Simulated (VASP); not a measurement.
The system is Ba2ZrO4.

```xyz
7
Lattice="0.0000 2.8306 6.8920 2.8076 0.0000 6.8920 2.8076 2.8306 0.0000" Properties=species:S:1:pos:R:3 pbc="T T T"
Ba    2.8076    2.8306    4.9898
Ba    2.8076    2.8306    8.7942
Zr    0.0000    0.0000    0.0000
O     1.4038    1.4153    0.0000
O     1.4038    1.4153    6.8920
O     2.8076    2.8306    2.5087
O     2.8076    2.8306   11.2753
```

The cell was built by a generator and needn't be a form met in nature.

```yaml
Program: VASP 6.6.1
Task: relaxation of cell and atoms
Functional: PBE
Potentials_or_basis: VASP PAW PBE potentials, release 64 (Ba_sv, Zr_sv, O)
Cutoff: 520 eV
k_mesh: 4 × 4 × 4
Occupations: gaussian, width 0.15 eV
Spin: no spin polarisation
```

At the start: pressure 15.1 GPa; volume 15.65 Å³/atom.

How do energy, volume and symmetry change on relaxing?

Over 9 steps the energy falls by 359.1 meV/atom and the volume is 17.37 Å³/atom (+11.0 %); space group I4/mmm (No. 139, to 0.05 Å).

Step by step:
```tsv
step	energy change (eV)	largest force (eV/Å)	pressure (GPa)	volume (Å³)
1	0.0000	3.3604	15.13	109.54
2	-1.5312	2.2120	-11.03	134.30
3	-1.6788	2.5481	-6.66	127.51
4	-2.3964	0.7935	-0.12	120.89
5	-2.4007	0.6590	0.36	120.53
6	-2.4992	0.1599	0.69	120.59
7	-2.5095	0.1146	1.01	120.61
8	-2.5099	0.1360	-0.99	122.59
9	-2.5137	0.0265	-0.09	121.59
```

Final structure:
```
CELL_PARAMETERS angstrom
0.00000 2.99082 6.79737
2.99053 0.00000 6.79737
2.99053 2.99082 0.00000
ATOMIC_POSITIONS crystal
Ba 0.35310 0.35310 0.64690
Ba 0.64690 0.64690 0.35310
Zr 0.00000 0.00000 0.00000
O 0.00000 0.00000 0.50000
O 0.50000 0.50000 0.00000
O 0.15672 0.15672 0.84328
O 0.84328 0.84328 0.15672
```

Run time: the PBE cell relaxation behind this (7 atoms in its input) took 3 min on one MPI rank of Intel Xeon 6975P-C (Granite Rapids). Launch command: `mpirun -np 1 vasp_std > vasp.out`. The host was shared, so the time is rough.
